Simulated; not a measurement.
**MgCd4S3 (P-3m1) at 2 levels of theory**

One geometry, relaxed with PBE; plane waves with PAW potentials, scalar-relativistic. No spin polarisation. Gaps are the least over mesh and band path; pressure is positive in compression.

Space group P-3m1 (No. 164). a = 3.845 Å, b = 3.845 Å, c = 14.691 Å, α = 90.00°, β = 90.00°, γ = 120.00°
| atom | site | symmetry | x | y | z |
| --- | --- | --- | --- | --- | --- |
| Mg | 1a | -3m. | 0.0000 | 0.0000 | 0.0000 |
| Cd | 2d | 3m. | 0.6667 | 0.3333 | 0.3919 |
| Cd | 2d | 3m. | 0.6667 | 0.3333 | 0.2084 |
| S | 1b | -3m. | 0.0000 | 0.0000 | 0.5000 |
| S | 2d | 3m. | 0.3333 | 0.6667 | 0.0992 |

```
level  cutoff (eV)   k mesh  gap (eV)  pressure (GPa)
  PBE          420  12×12×2      0.89             0.0
```

**Question.** What comes out on the same cell with r2SCAN?

**Answer.**
```tsv
level	cutoff (eV)	k mesh	gap (eV)	pressure (GPa)
r2SCAN	500	12×12×2	1.33	-1.5
```

It was reached by relaxing an invented guess, and it needn't be the stable form of this composition.

Wall times with 8 atoms in the input, where recorded: PBE cell relaxation (2 runs), 74 to 93 s each; PBE single point, 4.1 min; r2SCAN single point, 5.1 min. They ran on one thread of Intel Xeon Platinum 8259CL (Skylake/Cascade Lake). This isn't a like-for-like benchmark. The hosts were shared, and the program was a development build.
